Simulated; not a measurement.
Relaxed sheet of Ta$_{2}$S$_{2}$N (a trial structure of the M2XT2 fcc type):

```yaml
crystal:
  lattice:
    - [3.28335, 0.00000, 0.00000]
    - [-1.64168, 2.84347, 0.00000]
    - [0.00000, 0.00000, 36.37143]
  periodic: [true, true, false]
  atoms:
    - { symbol: Ta, position: [0.33333, 0.66667, 0.49871] }
    - { symbol: Ta, position: [0.66667, 0.33333, 0.43609] }
    - { symbol: N, position: [0.00000, 0.00000, 0.46740] }
    - { symbol: S, position: [0.66667, 0.33333, 0.54244] }
    - { symbol: S, position: [0.33333, 0.66667, 0.39236] }
```

Method: DFT PBE+D3(BJ), scalar-relativistic, plane waves, PAW. Cutoff 420 eV; k points 12×12×1 on the computed 5-atom cell (Γ-centred); Gaussian smearing, width 0.10 eV; no spin polarisation. No periodic images along c.

Atoms relax at each strain; stress is positive in compression. Unstrained: gap none (metal or semimetal), thickness 5.458 Å.

Question: How does it respond to biaxial strain of -4, -2, +2, +4, +7 %?

Answer:
```csv
strain (%),ΔE (meV/cell),σxx (N/m),σyy (N/m),gap,thickness (Å)
-4,269.4,11.75,11.75,none (metal or semimetal),5.667
-2,66.9,5.90,5.90,none (metal or semimetal),5.552
+2,61.4,-4.91,-4.91,none (metal or semimetal),5.365
+4,228.7,-8.96,-8.96,none (metal or semimetal),5.272
+7,659.2,-14.15,-14.15,none (metal or semimetal),5.144
```

Spin-orbit coupling is left out, which matters for the bands of heavy elements. Spin polarisation was left out, and a magnetic state may lie lower.

Wall time of the runs with 5 atoms in the input, where recorded: PBE+D3(BJ) relaxation (5 runs), 73 to 99 s each; PBE+D3(BJ) cell relaxation, 92 s. They ran on one thread (processor not recorded). Each time covers all that its run computed. The program was a development build.
